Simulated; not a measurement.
The elements of this relaxed trial crystal are hidden behind letters.

```
lattice vectors (Å)
   3.2388    0.0000    0.0000
  -1.6194    2.8049    0.0000
   0.0000    0.0000   12.4992
fractional positions
X 0.3333 0.6667 0.8448
X 0.3333 0.6667 0.1552
X 0.3333 0.6667 0.5000
X 0.6667 0.3333 0.3286
X 0.6667 0.3333 0.6714
Z 0.6667 0.3333 0.0000
Q 0.3333 0.6667 0.0000
Q 0.3333 0.6667 0.3284
Q 0.3333 0.6667 0.6716
Q 0.6667 0.3333 0.8458
Q 0.6667 0.3333 0.1542
Q 0.6667 0.3333 0.5000
```

Computed with an electronic-structure code, DFT PBE, scalar-relativistic, plane waves, PAW. Cutoff 420 eV, Γ-centred 12×12×4 mesh (12-atom cell), Gaussian smearing of 0.02 eV, no spin polarisation.

```
Space group                                 : P-6m2 (No. 187)
Conventional cell                           : a = 3.239 Å, c = 12.499 Å
Volume per atom                             : 9.46 Å³
Density                                     : 3.36 g/cm³
Formation energy                            : −0.907 eV/atom
Gap on the 12×12×4 mesh of the 12-atom cell : 2.49 eV
```

Energies are uncorrected and count from the elements' standard states at the same level.

Task: X is a p-block element of period 3, Z is a p-block element of period 2 and Q is a p-block element of period 2. Which elements are they?

Result: X = Al, Z = B, Q = N, so the formula is Al5BN6. Density times volume gives a mean mass of 3.36 × 9.46/1.6605 = 19.1 u per atom, and this set has 19.1 u. Among the elements that the hints allow, noble gases aside, only these give it. Al on a site of symmetry 3m has 4 N at 1.87–1.94 Å and 1 N at 2.16 Å; B is surrounded by 5 N at 1.87–1.93 Å; N on a site of symmetry -6m2 has 3 B at 1.87 Å and 2 Al at 1.94 Å; 5 more sites not described.

Kohn–Sham gaps at this level usually fall short of measured ones. Symmetry constrained the relaxation, so the result can be a saddle point.

Wall-clock times with 12 atoms in the input, where recorded: PBE single point, 4 s; PBE cell relaxation (3 runs), 11 s to 2 min each. They ran on one thread of Intel Xeon Platinum 8259CL (Skylake/Cascade Lake). Launch command: `dft run input.yaml --threads 1 --pin off --max-ram 2560MiB --backend cpu --events-out ev --progress --plain --runs-dir out`. This isn't a like-for-like benchmark. The hosts were shared, so the times are rough. The program was a development build.
